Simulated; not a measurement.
# ZnO: the cost of one run

Computed with an electronic-structure code (DFT PBE, scalar-relativistic, plane waves, PAW, and further levels as typed in the inputs, unless a step's input says otherwise).

### Step 1. The system as given

It takes space group Pmn2_1 (No. 31, orthorhombic). The conventional cell has a = 3.250 Å, b = 27.197 Å, c = 5.210 Å, α = 90.00°, β = 90.00°, γ = 90.00°. Around Zn (site symmetry m) lie 3 O at 1.98 Å. Around O (site symmetry m) lie 3 Zn at 1.98 Å. Around Zn (site symmetry m) lie 4 O at 1.98 Å. O (site symmetry m) has 4 Zn at 1.98 Å as nearest neighbours. Only part of the 10 independent sites is listed.

Coordinates:

```cif
data_structure
_symmetry_space_group_name_H-M 'Pmn2_1'
_symmetry_Int_Tables_number 31
_cell_length_a 3.2500
_cell_length_b 27.1965
_cell_length_c 5.2100
_cell_angle_alpha 90.000
_cell_angle_beta 90.000
_cell_angle_gamma 90.000
_cell_volume 460.51
loop_
_atom_site_label
_atom_site_type_symbol
_atom_site_symmetry_multiplicity
_atom_site_Wyckoff_symbol
_atom_site_fract_x
_atom_site_fract_y
_atom_site_fract_z
_atom_site_occupancy
Zn1 Zn 2 a 0.00000 0.72423 0.00000 1
O1 O 2 a 0.00000 0.72423 0.38000 1
Zn2 Zn 2 a 0.50000 0.68973 0.50000 1
O2 O 2 a 0.50000 0.68973 0.88000 1
Zn3 Zn 2 a 0.50000 0.62074 0.00000 1
O3 O 2 a 0.50000 0.62074 0.38000 1
Zn4 Zn 2 a 0.00000 0.58624 0.50000 1
O4 O 2 a 0.00000 0.58624 0.88000 1
Zn5 Zn 2 a 0.00000 0.51725 0.00000 1
O5 O 2 a 0.00000 0.51725 0.38000 1
```

### Step 2. Relaxing the atoms: Zn10O10 slab, no spin

The input, input.yaml:

```yaml
crystal:
  lattice:
    - [3.25, 0.0, 0.0]
    - [0.0, 5.21, 0.0]
    - [0.0, 0.0, 27.1965244366]
  atoms:
    - { symbol: Zn, position: [0.0, 0.0, 0.2757705315] }
    - { symbol: O, position: [0.0, 0.38, 0.2757705315] }
    - { symbol: Zn, position: [0.5, 0.5, 0.3102673728] }
    - { symbol: O, position: [0.5, 0.88, 0.3102673728] }
    - { symbol: Zn, position: [0.5, 0.0, 0.3792610554] }
    - { symbol: O, position: [0.5, 0.38, 0.3792610554] }
    - { symbol: Zn, position: [0.0, 0.5, 0.4137578967] }
    - { symbol: O, position: [0.0, 0.88, 0.4137578967] }
    - { symbol: Zn, position: [0.0, 0.0, 0.4827515793] }
    - { symbol: O, position: [0.0, 0.38, 0.4827515793] }
    - { symbol: Zn, position: [0.5, 0.5, 0.5172484207] }
    - { symbol: O, position: [0.5, 0.88, 0.5172484207] }
    - { symbol: Zn, position: [0.5, 0.0, 0.5862421033] }
    - { symbol: O, position: [0.5, 0.38, 0.5862421033] }
    - { symbol: Zn, position: [0.0, 0.5, 0.6207389446] }
    - { symbol: O, position: [0.0, 0.88, 0.6207389446] }
    - { symbol: Zn, position: [0.0, 0.0, 0.6897326272] }
    - { symbol: O, position: [0.0, 0.38, 0.6897326272] }
    - { symbol: Zn, position: [0.5, 0.5, 0.7242294685] }
    - { symbol: O, position: [0.5, 0.88, 0.7242294685] }
scf:
  occupations: { method: gaussian, width: 0.05 }
output:
  forces: true
  stress: false
  write_density: true
  write_potential: true
  elf: true
  volumetric_format: npy
kpoints:
  mp_grid: { grid: [8, 5, 1] }
efield:
  axis: 3
  dipole_correction: true
hamiltonian:
  xc: pbe
relax:
  f_tol: 0.02
  max_steps: 120
  constraints: [{ sites: [0, 1, 2, 3] }]
```

Launch:

```bash
$ dft run input.yaml --threads 4 --pin off --max-ram 11776MiB --backend cpu --events-out ev --progress --plain --runs-dir out
```

Q: Estimate wall time and peak memory on 4 threads of Intel Xeon 6975P-C (Granite Rapids), shared host.

About 63 s, with a peak of 1.8 GiB.
